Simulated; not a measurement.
**LuSe (rocksalt): a single-point run**

Wanted: a converged single-point run for LuSe (rocksalt), and a check of what comes out. The structure is shown as the input types it.

Computed with an electronic-structure code (DFT PBE, spin-orbit coupling, plane waves, PAW, unless a step's input says otherwise).

2 further runs of the same task are left out: 1 that didn't finish, 1 set aside as unsound or not needed.

**1. The structure to begin with**

The structure is cubic, space group Fm-3m (No. 225). The conventional cell has a = 5.635 Å, b = 5.635 Å, c = 5.635 Å, α = 90.00°, β = 90.00°, γ = 90.00°. Around Lu (site symmetry m-3m) lie 6 Se at 2.82 Å. Se (site symmetry m-3m) has 6 Lu at 2.82 Å as nearest neighbours.

Coordinates:

```
Lu Se
1.0
     0.00000    2.81729    2.81729
     2.81729    0.00000    2.81729
     2.81729    2.81729    0.00000
Lu Se
1 1
Cartesian
  2.8173 2.8173 2.8173
  0.0000 0.0000 0.0000
```

**2. The calculation**

Contents of input.yaml:

```yaml
crystal:
  lattice:
    - [0.0, 2.8172856179, 2.8172856179]
    - [2.8172856179, 0.0, 2.8172856179]
    - [2.8172856179, 2.8172856179, 0.0]
  atoms:
    - { symbol: Lu, position: [0.5, 0.5, 0.5] }
    - { symbol: Se, position: [0.0, 0.0, 0.0] }
basis:
  ecutwfc: 420
  ecutrho_ratio: 4
kpoints:
  mp_grid: { grid: [1, 1, 1] }
hamiltonian:
  xc: pbe
scf:
  occupations: { method: gaussian, width: 0.05 }
  max_iter: 50
output:
  forces: true
  stress: true
magnetization:
  noncollinear: true
  spin_orbit: true
```

The run is started by

```sh
$ dft run input.yaml --threads 4 --pin off --max-ram 8192MiB --backend cpu --events-out ev --progress --plain --runs-dir out
```

Q: Will this input give a usable result? If not, why, and what should change?

The run converged and reported no error. It gives a pressure of 56 GPa, which is large; a structure far from rest gives such values too, whatever the setting.

In the input, kpoints.mp_grid.grid is [1, 1, 1]. Band dispersion is ignored when only one k-point is used.

The test: set kpoints.mp_grid.grid to [10, 10, 10].

Cost: one of the runs behind this, the PBE single point with spin-orbit coupling (2 atoms in its input), needed 18 s on 4 threads of AMD EPYC (Zen 3), with a peak memory of 0.7 GiB. The host was shared with other jobs. The program was a development build.
